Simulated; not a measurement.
Computed with DFT PBE, scalar-relativistic, plane waves, PAW. All cells share a 420 eV cutoff and Γ-centred k meshes spaced about 0.3 Å⁻¹ or finer (0.25 for metals, 2π included). No spin polarisation in the final relaxations.

Temperature and zero-point effects are left out. All come from trial cells, and lower structures may exist.

**Question.** These unrelaxed guesses for B2P5 are each relaxed within their symmetry. Order them by the energy at which they end, lowest first.
1.

Space group P-3m1 (No. 164). a = 3.250 Å, b = 3.250 Å, c = 23.400 Å, α = 90.00°, β = 90.00°, γ = 120.00°
```
atom  site  symmetry       x       y       z
   B    2d       3m. 0.3333  0.6667  0.1100
   B    2c       3m. 0.0000  0.0000  0.2220
   P    2c       3m. 0.0000  0.0000  0.3820
   P    2d       3m. 0.3333  0.6667  0.4330
   P    2d       3m. 0.3333  0.6667  0.0260
   P    2c       3m. 0.0000  0.0000  0.1380
   P    2d       3m. 0.6667  0.3333  0.2500
```

2.

Space group P-42m (No. 111). a = 4.790 Å, b = 4.790 Å, c = 4.790 Å, α = 90.00°, β = 90.00°, γ = 90.00°
```csv
atom,site,symmetry,x,y,z
B,2f,222.,0.5000,0.0000,0.5000
P,1a,-42m,0.0000,0.0000,0.0000
P,4n,..m,0.7500,0.2500,0.7500
```

3.

Space group Pm (No. 6). a = 4.450 Å, b = 3.250 Å, c = 14.800 Å, α = 90.00°, β = 90.00°, γ = 90.00°
```json
{"atom": "B", "site": "1a", "symmetry": "m", "x": "0.0000", "y": "0.0000", "z": "0.2160"}
{"atom": "B", "site": "1a", "symmetry": "m", "x": "0.0000", "y": "0.0000", "z": "0.0000"}
{"atom": "B", "site": "1b", "symmetry": "m", "x": "0.5000", "y": "0.5000", "z": "0.3240"}
{"atom": "B", "site": "1b", "symmetry": "m", "x": "0.5000", "y": "0.5000", "z": "0.1080"}
{"atom": "P", "site": "1a", "symmetry": "m", "x": "0.2500", "y": "0.0000", "z": "0.3240"}
{"atom": "P", "site": "1a", "symmetry": "m", "x": "0.0000", "y": "0.0000", "z": "0.4320"}
{"atom": "P", "site": "1a", "symmetry": "m", "x": "0.2500", "y": "0.0000", "z": "0.1080"}
{"atom": "P", "site": "1b", "symmetry": "m", "x": "0.7500", "y": "0.5000", "z": "0.2160"}
{"atom": "P", "site": "1b", "symmetry": "m", "x": "0.7500", "y": "0.5000", "z": "0.4320"}
{"atom": "P", "site": "1b", "symmetry": "m", "x": "0.7500", "y": "0.5000", "z": "0.0000"}
{"atom": "P", "site": "1a", "symmetry": "m", "x": "0.0806", "y": "0.0000", "z": "0.7870"}
{"atom": "P", "site": "1b", "symmetry": "m", "x": "0.4194", "y": "0.5000", "z": "0.7870"}
{"atom": "P", "site": "1a", "symmetry": "m", "x": "0.9194", "y": "0.0000", "z": "0.6420"}
{"atom": "P", "site": "1b", "symmetry": "m", "x": "0.5806", "y": "0.5000", "z": "0.6420"}
```

**Answer.** 3 (ends in Pm, 0 meV/atom), 1 (ends in P-3m1, 60 meV/atom), 2 (ends in P-42m, 138 meV/atom).

No dispersion correction is applied, so the spacing and binding between layers, chains or molecules are poorly described (Pm, P-3m1), and this can change margins and order among such cells. In P-42m an odd number of electrons in the primitive cell allows no gap without spin; a larger cell or a magnetic state could open one. A magnetic state wasn't ruled out in cells without spin, among them P-42m. Cells relaxed within their symmetry can be saddle points. Some types were kept out of the candidates beforehand, so the set may lack a known form.

Run times: 6 of the runs behind this (PBE cell relaxation; inputs of 7 to 14 atoms) took 24 s to 4.2 min of wall time each (median 56 s), on 1 to 4 threads of Arm Neoverse V2. Launch command of the longest: `dft run input.yaml --threads 1 --pin off --max-ram 2560MiB --backend cpu --events-out ev --progress --plain --runs-dir out`. The hosts were shared, and the program was a development build.
